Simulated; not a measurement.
These are results of an electronic-structure code, DFT PBE, scalar-relativistic, plane waves, PAW, not measurements. Each cell gets a short relaxation within its symmetry: 420 eV, a coarse mesh through Γ, smearing of 0.2 eV, at most 16 steps to 0.08 eV/Å and 0.8 GPa. No spin polarisation. Energies are free energies per atom, good to about 0.1 eV/atom between metallic cells, end volumes are rough, and groups of ends are read at 0.1 Å.

Two trial cells of NaOs, not yet relaxed:

A.

```
Na Os
1.0
     0.00000    3.51633    3.51633
     3.51633    0.00000    3.51633
     3.51633    3.51633    0.00000
Na Os
2 2
Direct
  0.00000 0.00000 0.00000
  0.25000 0.25000 0.25000
  0.75000 0.75000 0.75000
  0.50000 0.50000 0.50000
```

B.

```
Na Os
1.0
     3.29733    0.00000    0.00000
    -1.64867    2.85557    0.00000
     0.00000    0.00000    3.34451
Na Os
1 1
Direct
  0.33333 0.66667 0.00000
  0.66667 0.33333 0.50000
```

Problem. Compare their energies before and after the relaxation.

Solution. As given, A is lower by 1.26 eV/atom. Relaxed, B is lower by 0.27 eV/atom, so the order turns round. A goes from Fd-3m at 21.7 Å³/atom to Fd-3m at 15.8 Å³/atom and gains 0.46 eV/atom. B goes from P-6m2 at 15.7 Å³/atom to P-6m2 at 16.4 Å³/atom and gains 1.98 eV/atom. The closest pair in A goes from Na–Os, Na–Na and Os–Os at 3.05 Å to Na–Os, Na–Na and Os–Os at 2.74 Å. The closest pair in B goes from Na–Os at 2.53 Å to Na–Na and Os–Os at 2.69 Å. At the end: counting all near atoms (those within 1.25 times the shortest distance at each site; a plus sign parts nearer from farther groups), A has Na 8+6, Os 8+6 and B has Na 6+6, Os 6+6. The lowest end among all the guesses of this search lies 0.20 eV/atom under the better of the two.

Spin–orbit coupling, which can matter for Os, is left out.

Run times: of two of the runs behind this (PBE cell relaxation; inputs of 2 to 4 atoms), the shorter took 4.7 s of wall time and the longer 15 s, on one thread of Intel Xeon 6975P-C (Granite Rapids). Launch command: `dft run input.yaml --threads 1 --pin off --max-ram 2560MiB --backend cpu --events-out ev --progress --plain --runs-dir out`. The hosts were shared, so the times are rough. The program was a development build.
